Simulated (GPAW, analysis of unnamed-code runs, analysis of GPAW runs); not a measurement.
# Charge-transition level of the Cr on the Ga site in GaAs (PBE) (GPAW), part 3 of 4

Aim: the charge-transition level of the Cr on the Ga site in GaAs, to be set beside the measurement. Set-up: PBE, plane waves 150 eV, 32-site cell, PBE lattice, k: the single point 1/4 1/4 1/4 then 2x2x2 shifted, dielectric constants 10.9 and 12.9 (handbook). The model is a cell of 32 host atoms with 1 Ga taken out and 1 Cr put in. The level is the Fermi energy at which two charge states have equal formation energy, after a correction for the images of the charge.

GPAW 26.7.0; PBE, plane waves 150 eV, 32-site cell, PBE lattice, k: the single point 1/4 1/4 1/4 then 2x2x2 shifted, dielectric constants 10.9 and 12.9 (handbook).

So far: Starting point; Relaxation, charge 0; Single point, charge 0.

## 4. Relaxation, charge −1

Level of this step: GPAW plane-wave PAW DFT, PBE; relaxation of all atoms of a defect supercell (GPAW).

run.py reads:

```python
import numpy as np
from ase.io import read, write
from ase.parallel import parprint, world
from gpaw import GPAW, PW
from ase.optimize import BFGS

atoms = read('POSCAR')
magmoms = np.zeros(len(atoms))
magmoms[[6]] = 4 / 1
atoms.set_initial_magnetic_moments(magmoms)
calc = GPAW(mode=PW(150),
            xc='PBE',
            kpts=[[0.25, 0.25, 0.25]],
            charge=-1,
            occupations={'name': 'fermi-dirac', 'width': 0.01, 'fixmagmom': True},
            nbands=76,
            convergence={'density': 1e-05, 'forces': 0.001},
            maxiter=150,
            symmetry='off',
            txt='gpaw.txt')
atoms.calc = calc
opt = BFGS(atoms, trajectory='relax.traj', logfile='-')
done = opt.run(fmax=0.02, steps=80)
parprint('Converged:', done)
energy = atoms.get_potential_energy()
forces = atoms.get_forces()
parprint(f'Energy: {energy:.6f} eV, largest force {np.linalg.norm(forces, axis=1).max():.4f} eV/A')
calc.write('gs.gpw')
write('final.xyz', atoms)
parprint('Moments:', atoms.get_magnetic_moments().round(3))
for s in range(calc.get_number_of_spins()):
    parprint('Levels (eV), spin', s, calc.get_eigenvalues(kpt=0, spin=s)[-16:].round(3))
```

POSCAR reads:

```
Ga Cr Ga As
 1.0000000000000000
    -5.7641435116698663    5.7641435116698521   -5.7641435116698503
     5.7641435116698725    5.7641435116698574    5.7641435116698645
     5.7641435116698778   -5.7641435116698574   -5.7641435116698645
 Ga  Cr  Ga  As 
   6   1   9  16
Direct
  0.0046150343941168 -0.0011555877498391  0.0016239911281071
 -0.0006731983681866  0.2505176790366473  0.7450358882089373
  0.0004935684355969  0.5032942930621009  0.4971805307092965
[... 3 atom lines left out ...]
  0.2462451307011241  0.5014963215404775  0.2468882633873389
  0.2557312934798111  0.7546657923518739  0.0040155144420225
  0.4978051142163271 -0.0051016955184603  0.5003277136209161
  0.4947238793039074  0.2478218000844722  0.2500321642625993
  0.4978967915540819  0.5021388101338745  0.0036291158581069
  0.4947583324661853  0.7449034115093769  0.7454066526665423
[... 6 atom lines left out ...]
 -0.0056250206632789  0.4983604753203428  0.2492411113325062
[... 2 atom lines left out ...]
  0.2439279731436673  0.2475492284036811  0.2476030547061345
  0.2458693187635743  0.4952637696418296 -0.0002417447278732
[... 4 atom lines left out ...]
  0.4947260219143768  0.7489533641162434  0.4958219407615378
[... 3 atom lines left out ...]
  0.7487302678831631  0.7519651791831028  0.2544741426585020
```

The run is started by

```console
> OMP_NUM_THREADS=1 mpirun -n 4 gpaw python run.py > stdout
```

What it wrote:

```text
__  _  _
 | _ |_)|_||  |
 |__||  | ||/\| - 26.7.0

Input parameters:
  mode=PW(ecut=150.0),
  charge=-1,
  convergence={'density': 1e-05, 'forces': 0.001},
  kpts=KPoints(kpts=array([[0.25, 0.25, 0.25]])),
  maxiter=150,
  nbands=76,
  occupations=Occupations(name='fermi-dirac', width=0.01, fixmagmom=True),
  symmetry=Symmetry(point_group=False, time_reversal=False),
  xc=XC(name='PBE')

Diagonalizing LCAO Hamiltonian
Converting LCAO to pw mode

                               Ga As

                                     Ga
                           As
                        Ga
                             As As
                              Cr
                 Ga As         Ga As
                    Ga   As        Ga  As
                      Ga            Ga
             As            As As
                            Ga
                  As            As
               Ga            Ga  Ga
                       As
                    Ga
                         As As
                          Ga

Atoms  # Å, Bohr magnetons
|    | symbol |         x |         y |         z |    initial magnetic moments |
|----|--------|-----------|-----------|-----------|-----------------------------|
|  0 |     Ga | -0.023902 |  0.010580 | -0.042624 | ( 0.0000,  0.0000,  0.0000) |
|  1 |     Ga |  5.742394 | -2.854354 | -2.846594 | ( 0.0000,  0.0000,  0.0000) |
|  2 |     Ga |  5.764035 |  0.038086 |  0.032396 | ( 0.0000,  0.0000,  0.0000) |
|  3 |     Ga |  5.756591 |  2.894149 |  2.930000 | ( 0.0000,  0.0000,  0.0000) |
|  4 |     Ga |  2.909801 | -2.840615 | -5.760622 | ( 0.0000,  0.0000,  0.0000) |
|  5 |     Ga |  2.919672 | -0.011426 | -2.912986 | ( 0.0000,  0.0000,  0.0000) |
|  6 |     Cr |  2.894404 |  2.886990 |  0.048205 | ( 0.0000,  0.0000,  4.0000) |
|  7 |     Ga |  2.899076 |  5.800928 |  2.852784 | ( 0.0000,  0.0000,  0.0000) |
|  8 |     Ga | -0.014866 | -0.043948 | -5.782788 | ( 0.0000,  0.0000,  0.0000) |
|  9 |     Ga |  0.018042 |  2.838919 | -2.864400 | ( 0.0000,  0.0000,  0.0000) |
| 10 |     Ga |  0.045370 |  5.743430 |  0.003533 | ( 0.0000,  0.0000,  0.0000) |
| 11 |     Ga |  5.738503 |  2.848957 | -2.854759 | ( 0.0000,  0.0000,  0.0000) |
| 12 |     Ga | -2.899269 |  2.928443 | -5.756800 | ( 0.0000,  0.0000,  0.0000) |
| 13 |     Ga | -2.915969 |  5.774067 | -2.846681 | ( 0.0000,  0.0000,  0.0000) |
| 14 |     Ga |  2.870753 |  2.857684 | -5.721987 | ( 0.0000,  0.0000,  0.0000) |
| 15 |     Ga |  2.838031 |  5.783058 | -2.896308 | ( 0.0000,  0.0000,  0.0000) |
| 16 |     As |  4.365810 | -4.309336 | -4.301042 | ( 0.0000,  0.0000,  0.0000) |
| 17 |     As |  4.289895 | -1.431504 | -1.404896 | ( 0.0000,  0.0000,  0.0000) |
| 18 |     As |  4.341706 |  1.403536 |  1.468383 | ( 0.0000,  0.0000,  0.0000) |
| 19 |     As |  4.303394 |  4.343145 |  4.364458 | ( 0.0000,  0.0000,  0.0000) |
| 20 |     As |  1.398773 | -1.426972 | -4.345824 | ( 0.0000,  0.0000,  0.0000) |
| 21 |     As |  1.448093 |  1.405726 | -1.406346 | ( 0.0000,  0.0000,  0.0000) |
| 22 |     As |  1.436152 |  4.273391 |  1.438939 | ( 0.0000,  0.0000,  0.0000) |
| 23 |     As |  7.162260 |  1.455338 | -1.419743 | ( 0.0000,  0.0000,  0.0000) |
| 24 |     As | -1.466899 |  1.423888 | -4.283903 | ( 0.0000,  0.0000,  0.0000) |
| 25 |     As | -1.424609 |  4.335692 | -1.486553 | ( 0.0000,  0.0000,  0.0000) |
| 26 |     As |  4.368976 |  1.422485 | -4.330317 | ( 0.0000,  0.0000,  0.0000) |
| 27 |     As |  4.323392 |  4.310758 | -1.392586 | ( 0.0000,  0.0000,  0.0000) |
| 28 |     As | -4.277992 |  4.338401 | -4.338297 | ( 0.0000,  0.0000,  0.0000) |
| 29 |     As |  1.471099 |  1.409565 | -7.229792 | ( 0.0000,  0.0000,  0.0000) |
| 30 |     As |  1.443411 |  4.314978 | -4.372385 | ( 0.0000,  0.0000,  0.0000) |
| 31 |     As |  1.485472 |  7.183398 | -1.448179 | ( 0.0000,  0.0000,  0.0000) |

Unit cell  # Å
| periodic |         x |         y |         z |  lengths |     angles |
|----------|-----------|-----------|-----------|----------|------------|
|      yes | -5.764144 |  5.764144 | -5.764144 | 9.983789 | 109.471221 |
|      yes |  5.764144 |  5.764144 |  5.764144 | 9.983789 | 109.471221 |
|      yes |  5.764144 | -5.764144 | -5.764144 | 9.983789 | 109.471221 |

Number of symmetries: 1
Symmetry operations  # r_c * U_cc + t_c -> r_c
|   | kind |            matrix            |
|---|------|------------------------------|
| 0 |  E   |  1, 0, 0,  0, 1, 0,  0, 0, 1 |

BZ-sampling:
  Number of BZ points: 1
  Number of IBZ points: 1

K-points  # in reciprocal-cell coordinates
|   |                                coordinates |     weight |
|---|--------------------------------------------|------------|
| 0 | (  0.25000000,   0.25000000,   0.25000000) | 1.00000000 |

Plane wave coefficients: 3136
Cutoff: 150.0 eV

Spin-components: 2 (collinear spins)
Bands:           76
Projectors:      161
Spin-degeneracy: 1
Datatype:        complex128

Density:
  Valence electrons: 131.0
  Components: 2
  Grid points: [30 30 30]
  Charge: -1.0  # |e|

Potential:
  Grid points: [30 30 30]

species:
  Ga:
    name:    Gallium
    Z:       31.0
    valence: 3
    core:    28
    charge:  0.0  # [|e|]
    compensation charges:
      type: gauss
      rc: 0.37  # [Å]
      lmax: 2
    cutoffs:
      filter: 2.06  # [Å]
      core: 4.17  # [Å]
    projectors
    | kind |    occ | energy [eV] | rcut [Å] |
    |------|--------|-------------|----------|
    |   4s |  2.000 |      -8.945 |    1.164 |
    |   4p |  1.000 |      -2.580 |    1.164 |
    |    s |        |      18.266 |    1.164 |
    |    p |        |      24.631 |    1.164 |
    |    d |        |       0.000 |    1.164 |

    Using partial waves for Ga as LCAO basis

  Cr:
    name:    Chromium
    Z:       24.0
    valence: 6
    core:    18
    charge:  0.0  # [|e|]
    compensation charges:
      type: gauss
      rc: 0.35  # [Å]
      lmax: 2
    cutoffs:
      filter: 2.14  # [Å]
      core: 3.04  # [Å]
    projectors
    | kind |    occ | energy [eV] | rcut [Å] |
    |------|--------|-------------|----------|
    |   4s |  1.000 |      -4.007 |    1.164 |
    |   4p |  0.000 |      -0.989 |    1.217 |
    |   3d |  5.000 |      -2.913 |    1.111 |
    |    s |        |      23.205 |    1.164 |
    |    p |        |      26.223 |    1.217 |
    |    d |        |      24.299 |    1.111 |

    Using partial waves for Cr as LCAO basis

  As:
    name:    Arsenic
    Z:       33.0
    valence: 5
    core:    28
    charge:  0.0  # [|e|]
    compensation charges:
      type: gauss
      rc: 0.33  # [Å]
      lmax: 2
    cutoffs:
      filter: 1.87  # [Å]
[...]
|iter:   4| | -124.505985c| -6.62 | -3.77 |      |  +4.0000|
|iter:   5| | -124.505981c| -6.93 | -3.95 |      |  +4.0000|
|iter:   6| | -124.505981c| -7.96c| -4.16 |      |  +4.0000|
|iter:   7| | -124.505981c| -8.24c| -4.56 |      |  +4.0000|
|iter:   8| | -124.505981c| -8.67c| -4.96 |      |  +4.0000|
|iter:   9| | -124.505981c| -9.09c| -5.38c|-1.76 |  +4.0000|
|iter:  10| | -124.505981c| -9.48c| -5.73c|-4.10c|  +4.0000|

Converged in 10 steps
Energy contributions relative to reference atoms: (reference = -1805900.027986)

Energy contributions:
  Kinetic:         340.526433
  Coulomb:        -291.929666
  Zero:              1.506892
  External:          0.000000
  Xc:             -174.609638
  Entropy:          -0.000006
  Spinorbit:         0.000000
  ----------------------------
  Free energy:    -124.505983
  Extrapolated:   -124.505981

dipole moment: (27.106732, 26.021797, -25.648495)  # |e|*Ang

Total magnetic moment: (0.000000, 0.000000, 4.000000)

Local magnetic moments
|        x |        y |         z |
|----------|----------|-----------|
[...]
Fermi levels: 5.022, 4.128
Eigenvalues  # (at kpt = [0.250, 0.250, 0.250])
| band index |      eig [eV] | occ [0-1] |      eig [eV] | occ [0-1] |
|------------|---------------|-----------|---------------|-----------|
[...]
|        ... |               |           |               |           |
[...]
|        ... |               |           |               |           |
[...]
Gap: 0.217 eV
Transition (v -> c):
  (s=0, k=0, n=67, [0.25, 0.25, 0.25]) -> (s=0, k=0, n=68, [0.25, 0.25, 0.25])
No difference between direct/indirect transitions

Forces  # eV/Ang
|        x |        y |        z |
|----------|----------|----------|
[...]
Ga As

                                    Ga
                           As
                        Ga
                             As As
                             Cr   As
                 Ga As         Ga
                    Ga   As        Ga  As
                      Ga             Ga
             As            As As
                            Ga
                  As            As
               Ga            Ga  Ga
                       As
                     Ga
                         As As
                          Ga

Atoms  # Å, Bohr magnetons
|    | symbol |         x |         y |         z |    initial magnetic moments |
|----|--------|-----------|-----------|-----------|-----------------------------|
[...]
|  6 |     Cr |  2.882655 |  2.879708 |  0.012802 | ( 0.0000,  0.0000,  3.2541) |
[...]
|  8 |     Ga |  0.052185 |  0.049140 | -5.790147 | ( 0.0000,  0.0000,  0.0101) |
|  9 |     Ga |  0.010435 |  2.842748 | -2.829750 | ( 0.0000,  0.0000,  0.0074) |
| 10 |     Ga | -0.050667 |  5.813435 |  0.043570 | ( 0.0000,  0.0000,  0.0100) |
| 11 |     Ga |  5.755357 |  2.918982 | -2.829533 | ( 0.0000,  0.0000,  0.0074) |
| 12 |     Ga | -2.880929 |  2.879739 | -5.756112 | ( 0.0000,  0.0000, -0.0014) |
| 13 |     Ga | -2.842509 |  5.770497 | -2.919169 | ( 0.0000,  0.0000,  0.0073) |
| 14 |     Ga |  2.882424 |  2.880322 | -5.757655 | ( 0.0000,  0.0000, -0.0001) |
| 15 |     Ga |  2.922322 |  5.753278 | -2.827246 | ( 0.0000,  0.0000,  0.0074) |
[...]
| 24 |     As | -1.431104 |  1.444110 | -4.322384 | ( 0.0000,  0.0000,  0.0007) |
| 25 |     As | -1.443040 |  4.329459 | -1.425234 | ( 0.0000,  0.0000,  0.0005) |
| 26 |     As |  4.285391 |  1.476866 | -4.266127 | ( 0.0000,  0.0000,  0.0096) |
| 27 |     As |  4.360133 |  4.355967 | -1.357907 | ( 0.0000,  0.0000, -0.0344) |
| 28 |     As | -4.329727 |  4.317834 | -4.320625 | ( 0.0000,  0.0000,  0.0005) |
| 29 |     As |  1.477923 |  1.476496 | -7.246093 | ( 0.0000,  0.0000,  0.0096) |
| 30 |     As |  1.479091 |  4.285330 | -4.266833 | ( 0.0000,  0.0000,  0.0096) |
| 31 |     As |  1.433000 |  7.206640 | -1.425502 | ( 0.0000,  0.0000,  0.0007) |

Unit cell  # Å
| periodic |         x |         y |         z |  lengths |     angles |
|----------|-----------|-----------|-----------|----------|------------|
|      yes | -5.764144 |  5.764144 | -5.764144 | 9.983789 | 109.471221 |
|      yes |  5.764144 |  5.764144 |  5.764144 | 9.983789 | 109.471221 |
|      yes |  5.764144 | -5.764144 | -5.764144 | 9.983789 | 109.471221 |

convergence criteria:
- Maximum integral of absolute [dens]ity change: 1e-05 electrons / valence electron
- Maximum change in the atomic [forces] across last 2 cycles: 0.001 eV/Ang OR
Maximum error relative to the maximum force is below inf
- Maximum [total energy] change in last 3 cyles: 0.0005 eV / valence electron
- Maximum integral of absolute [eigenst]ate change: 4e-08 eV^2 / valence electron
maximum number of iterations: 150

SCF iterations
|iter     | |      energy | eigst |  dens |force |  magmom |
|---------|-|-------------|-------|-------|------|---------|
|iter:   1| | -124.506336c| -5.18 |       |      |  +4.0001|
|iter:   2| | -124.506298c| -6.66 | -3.37 |      |  +4.0001|
|iter:   3| | -124.506237c| -6.15 | -3.45 |      |  +4.0001|
|iter:   4| | -124.506229c| -6.51 | -3.73 |      |  +4.0000|
|iter:   5| | -124.506225c| -6.95 | -3.91 |      |  +4.0000|
|iter:   6| | -124.506224c| -7.91c| -4.13 |      |  +4.0000|
|iter:   7| | -124.506224c| -8.17c| -4.52 |      |  +4.0000|
|iter:   8| | -124.506224c| -8.54c| -4.88 |      |  +4.0000|
|iter:   9| | -124.506224c| -8.87c| -5.29c|-1.79 |  +4.0000|
|iter:  10| | -124.506224c| -9.31c| -5.67c|-3.86c|  +4.0000|

Converged in 10 steps
Energy contributions relative to reference atoms: (reference = -1805900.027986)

Energy contributions:
  Kinetic:         340.451850
  Coulomb:        -291.867350
  Zero:              1.506959
  External:          0.000000
  Xc:             -174.597680
  Entropy:          -0.000005
  Spinorbit:         0.000000
  ----------------------------
  Free energy:    -124.506227
  Extrapolated:   -124.506224

dipole moment: (26.984263, 26.066775, -25.728478)  # |e|*Ang

Total magnetic moment: (0.000000, 0.000000, 4.000000)

Local magnetic moments
|        x |        y |         z |
|----------|----------|-----------|
[...]
Fermi levels: 5.023, 4.128
Eigenvalues  # (at kpt = [0.250, 0.250, 0.250])
| band index |      eig [eV] | occ [0-1] |      eig [eV] | occ [0-1] |
|------------|---------------|-----------|---------------|-----------|
[...]
|        ... |               |           |               |           |
[...]
|         67 |         4.911 |     1.000 |         5.981 |     0.000 |
|         68 |         5.130 |     0.000 |         6.045 |     0.000 |
|         69 |         5.682 |     0.000 |         6.164 |     0.000 |
|         70 |         5.683 |     0.000 |         6.338 |     0.000 |
|         71 |         5.707 |     0.000 |         6.421 |     0.000 |
|         72 |         5.947 |     0.000 |         6.422 |     0.000 |
|         73 |         6.507 |     0.000 |         6.522 |     0.000 |
|        ... |               |           |               |           |
|         75 |         6.514 |     0.000 |         6.537 |     0.000 |

Gap: 0.218 eV
Transition (v -> c):
  (s=0, k=0, n=67, [0.25, 0.25, 0.25]) -> (s=0, k=0, n=68, [0.25, 0.25, 0.25])
No difference between direct/indirect transitions

Forces  # eV/Ang
|        x |        y |        z |
|----------|----------|----------|
[...]
| -0.00042 | -0.01754 |  0.00636 |  # As  24
|  0.00252 | -0.00030 | -0.00202 |  # As  25
|  0.00525 | -0.00455 | -0.00713 |  # As  26
| -0.00506 | -0.00086 |  0.01269 |  # As  27
|  0.00219 | -0.00538 | -0.00806 |  # As  28
|  0.00970 | -0.01164 | -0.00019 |  # As  29
|  0.00615 | -0.00176 | -0.00333 |  # As  30
|  0.00314 | -0.00701 |  0.00227 |  # As  31

# Writing to gs.gpw (mode='')
```

The run converged, but on settings that a careful run would not use, so its numbers are not the defect's.

(Continued in part 4 of 4.)

[Logs are printed without paths, hosts, clocks, repeated set-up lines and the standing remarks that a program may print on its own settings, such as how far it seeks lower states.]

[Hosts, paths, dates, database ids (printed as entryN), source tags and the programs' standing remarks are cut or masked in the printed files.]

[For some hosts the program warned that the k-mesh of the response run may be too coarse for force constants and the static dielectric constant; such warnings are not shown here.]
